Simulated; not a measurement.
input.yaml

```yaml
crystal:
  lattice:
    - [3.0072299241, 0.0, 0.0]
    - [-1.503614962, 2.6043375093, 0.0]
    - [0.0, 0.0, 9.6145236991]
  atoms:
    - { symbol: Ti, position: [0.0, 0.0, 0.0] }
    - { symbol: Ti, position: [1.0, 0.0, 0.5] }
    - { symbol: Ti, position: [0.3333333333, 0.6666666667, 0.25] }
    - { symbol: Ti, position: [0.6666666667, 0.3333333333, 0.75] }
hamiltonian:
  xc: r2scan
  pseudopotentials:
    kind: paw
    paw:
      Ti: "pseudopotentials/Ti.paw"
basis:
  ecutwfc: 500
  fft_grid_basis: typed
kpoints:
  mp_grid: { grid: [14, 14, 4], shift: [0, 0, 0] }
magnetization:
  spin_polarized: false
scf:
  occupations: { method: fermi_dirac, width: 0.1 }
  lower_state_search: "off"
output:
  stress: true
```

and its output:

```
Engine: dft, x86_64-unknown-linux-gnu
Pseudopotentials: kind: paw
Pseudopotential: Ti, paw, valence charge 12, recommended cutoff 500 eV (meta_gga) 
Functional definition: r2SCAN
  parameter k0 = 0.174
  parameter k1 = 0.065
  parameter a1 = 4.9479
  exchange = r2scan_x(k0 = k0, k1 = k1, a1 = a1)
  correlation = r2scan_c
Crystal: 4 atoms, lattice volume = 75.299 Å³
Basis set: ecut = 500 eV, 1931 PW (Γ), exchange–correlation on 96×96×288 points (64 copies of the dense FFT grid, shifted against one another)
Bands: 29, of which v1, the nominal top of the filled ones, is band 24 counted from 1 (23 counted from 0)
Symmetry: 24 space group operations
Space group: P63/mmc (ITA 194), of the structure as read, at distance tolerance 4.2e-5 Å
k-points: 72 of 784
Non-local potential: Ti, projectors of the file, l = 0: 3, l = 1: 2, l = 2: 3, l = 3: 1
PAW form: soft (Blöchl's): semilocal exchange-correlation on the pseudo side does not see the compensation charge
PAW frozen core: Ti, regenerated for the run's functional (the file was generated under x = pbe(κ = 0.804, μ = 0.2195149727645171), c = pbe(β = 0.06672455060314922))
PAW one-centre angular grid: Ti, 590 points (default); XC on 160 Gauss nodes
Initial density: superposition of atomic densities (neutral atoms: chi_scale 0, normalization atom), corrected by the library's trained network
Initial wavefunctions: pseudopotential atomic-orbital guess
Functional: x = r2scan, c = r2scan; τ floored in thin density (d = 2e-4 eV/Å³)
SCF iter   1: F=-10017.084637 eV  HF=-10017.210293 eV  |F-HF|=1.26e-1  |Δ(HF+E_count)|=         —  Δρ=1.78e-2  dr2=2.54e-1  dr2_τ=2.72e-2  ethr=1.77e-3  ⟨swp⟩=4.3  Hψ=8445  notcnv=0
SCF iter   2: F=-10017.193793 eV  HF=-10017.240335 eV  |F-HF|=4.65e-2  |Δ(HF+E_count)|=   3.00e-2  Δρ=7.83e-3  dr2=6.50e-2  dr2_τ=4.38e-3  ethr=5.30e-4  ⟨swp⟩=2.9  Hψ=4894  notcnv=0
SCF iter   3: F=-10017.134557 eV  HF=-10017.242614 eV  |F-HF|=1.08e-1  |Δ(HF+E_count)|=   2.28e-3  Δρ=8.29e-3  dr2=1.20e-1  dr2_τ=4.66e-3  ethr=1.35e-4  ⟨swp⟩=2.2  Hψ=3281  notcnv=0
SCF iter   4: F=-10017.237569 eV  HF=-10017.236582 eV  |F-HF|=9.87e-4  |Δ(HF+E_count)|=   6.03e-3  Δρ=2.22e-3  dr2=2.71e-3  dr2_τ=2.79e-4  ethr=1.35e-4  ⟨swp⟩=2.0  Hψ=3127  notcnv=0
SCF iter   5: F=-10017.238051 eV  HF=-10017.238112 eV  |F-HF|=6.07e-5  |Δ(HF+E_count)|=   1.53e-3  Δρ=5.08e-4  dr2=2.23e-4  dr2_τ=5.07e-6  ethr=5.65e-6  ⟨swp⟩=3.0  Hψ=4572  notcnv=0
SCF iter   6: F=-10017.238154 eV  HF=-10017.238160 eV  |F-HF|=6.08e-6  |Δ(HF+E_count)|=   4.89e-5  Δρ=9.36e-5  dr2=9.68e-6  dr2_τ=3.15e-7  ethr=4.64e-7  ⟨swp⟩=2.0  Hψ=2937  notcnv=0
SCF iter   7: F=-10017.238163 eV  HF=-10017.238163 eV  |F-HF|=5.71e-8  |Δ(HF+E_count)|=   2.24e-6  Δρ=1.65e-5  dr2=1.42e-7  dr2_τ=9.44e-9  ethr=2.02e-8  ⟨swp⟩=2.1  Hψ=2471  notcnv=0
SCF iter   8: F=-10017.238163 eV  HF=-10017.238163 eV  |F-HF|=8.82e-10  |Δ(HF+E_count)|=   7.78e-8  Δρ=3.43e-6  dr2=7.39e-9  dr2_τ=2.82e-10  ethr=2.08e-10  ⟨swp⟩=4.0  Hψ=6542  notcnv=0
SCF 1 converged in 8 iterations: F = -10017.238163 eV  dr2 = 7.39e-9
SCF converged after 8 iterations
Free energy (F): -10017.238163 eV
Harris-Foulkes:  -10017.238163 eV  (|F-HF|=8.82e-10)
Internal energy: -10017.047997 eV  (E = F + TS)
E sigma→0 (E₀):  -10017.143080 eV
Entropy (-TS):   -0.190166 eV (-47.541 meV/atom)
Fermi energy:    12.087533 eV
--- Per-component energies (eV) ---
  E_band       = -745.893985
  E_kinetic    = 1081.077849
  E_local      = -3411.555700  (includes V_loc(G=0)·N_el)
  E_nonlocal   = 28.526515
  E_hartree    = 1382.102720
  E_xc         = -368.480768
  E_vxc        = -526.587743  (∫ρ·V_xc dr)
  E_paw        = -4225.389409  (= ΣΔE_a)
  E_vpaw       = -717.872326  (= ΣTr[D̂ρ^β])
  E_aug_tail   = 0.000414  (compensation charges beyond the density's cutoff)
  E_vtau       = 36.314630  (kinetic-family band-sum trace: ∫τ·v_τ [+ j·A + Jᵃ·Aᵃ] dr)
  E_ewald      = -4502.315790
  E_core_change = -1.013829  (= ΣΔE_core)
  E_smearing   = -0.190166  (= −TS)
  E_closure    = -0.000000  (closes the sum)
  Σ components = -10017.238163   (vs F -10017.238163, Δ=0.00e0)
--- Stress (GPa, compression-positive) ---
       -7.872048       0.000000      -0.000000
        0.000000      -7.872048      -0.000000
       -0.000000      -0.000000      -7.566599
  P = ⅓ Tr σ = -7.7702 GPa (-77.702 kbar)
```

Launched by

```sh
dft run input.yaml --threads 1 --pin off --max-ram 3584MiB --backend cpu --events-out ev --progress --plain --runs-dir out
```

On 1 thread of Intel(R) Xeon(R) Platinum 8259CL CPU @ 2.50GHz (Skylake/Cascade Lake) (shared host) this took about 29 s of wall time and 25 s of CPU time.
